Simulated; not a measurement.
# A trial form of Sc₂GaBiO₂

All numbers below come from an electronic-structure code, DFT PBE, scalar-relativistic, plane waves, PAW. Cutoff 420 eV, Gaussian smearing, Γ-centred meshes. Cell and atoms relax first on a coarse mesh, the cell is then made exact in the group found at 0.06 to 0.08 Å, and last on a converged mesh; the steps can't lower the symmetry of their start. No spin polarisation.

The cell of Sc₂GaBiO₂ is invented: species swapped into a database cell of SrEuP2Pt2 (P-3m1, No. 164), with Ga on the Sr sites, Bi on the Eu sites, O on the P sites and Sc on the Pt sites. The dimensions are guesses.

```cif
data_structure
_symmetry_space_group_name_H-M 'P 1'
_symmetry_Int_Tables_number 1
_cell_length_a 3.8310
_cell_length_b 3.8310
_cell_length_c 8.1973
_cell_angle_alpha 90.000
_cell_angle_beta 90.000
_cell_angle_gamma 120.000
_cell_volume 104.19
loop_
_atom_site_label
_atom_site_type_symbol
_atom_site_fract_x
_atom_site_fract_y
_atom_site_fract_z
_atom_site_occupancy
Sc1 Sc 0.66667 0.33333 0.24350 1
Sc2 Sc 0.33333 0.66667 0.75650 1
Ga1 Ga 0.00000 0.00000 0.50000 1
Bi1 Bi 0.00000 0.00000 0.00000 1
O1 O 0.66667 0.33333 0.76252 1
O2 O 0.33333 0.66667 0.23748 1
```

Formation energies are uncorrected and refer to the elements' standard structures at the same level (O₂ as a molecule).

**Question.** Describe the relaxed structure.

**Answer.** The symmetry stays P-3m1 (No. 164). The volume per atom grows by 14.7 %, from 17.4 to 19.9 Å³. The shortest distance goes from 2.21 Å (Sc–O) to 2.02 Å (Sc–O). The ratio c/a of the conventional cell changes by a factor of 1.59. Conventional cell: a = 3.436 Å, c = 11.688 Å. Sc has 3 O at 2.02 Å, 3 Bi at 3.29 Å, 6 Sc at 3.44 Å and 3 Ga at 3.79 Å; around Ga lie 6 Ga at 3.44 Å, 6 O at 3.45 Å and 6 Sc at 3.79 Å; Bi is surrounded by 6 Sc at 3.29 Å, 6 Bi at 3.44 Å and 6 O at 3.61 Å; around O lie 3 Sc at 2.02 Å, 6 O at 3.44 Å, 3 Ga at 3.45 Å and 3 Bi at 3.61 Å.

```
Sc Ga Bi O
1.0
     3.43565    0.00000    0.00000
    -1.71783    2.97536    0.00000
     0.00000    0.00000   11.68808
Sc Ga Bi O
2 1 1 2
Direct
  0.66667 0.33333 0.22407
  0.33333 0.66667 0.77593
  0.00000 0.00000 0.50000
  0.00000 0.00000 0.00000
  0.66667 0.33333 0.74164
  0.33333 0.66667 0.25836
```

**Question.** How does it come out in energy, and is it a metal?

**Answer.**

- Formation energy: −1.81 eV/atom
- Gap on the 12×12×4 mesh of the 6-atom cell: 0 eV (a metal)

The last run used Gaussian smearing of 0.10 eV. No dispersion correction is applied, so the spacing and binding between layers, chains or molecules are poorly described. Spin–orbit coupling, which can matter for Bi, is left out. A structure relaxed within its symmetry needn't be a true minimum. Another cell of the same search, in P4mm, lies 227 meV/atom lower, so this cell isn't the stable form at this level.

Wall-clock times with 6 atoms in the input, where recorded: PBE single point, 34 s; PBE cell relaxation (4 runs), 58 s to 6.2 min each. They ran on one thread of Intel Xeon at 2.5 GHz (Skylake/Cascade Lake). Launch command: `dft run input.yaml --threads 1 --pin off --max-ram 2560MiB --backend cpu --events-out ev --progress --plain --runs-dir out`. The times give a sense of scale, and aren't a controlled comparison. The hosts were shared, so the times are rough. The program was a development build.
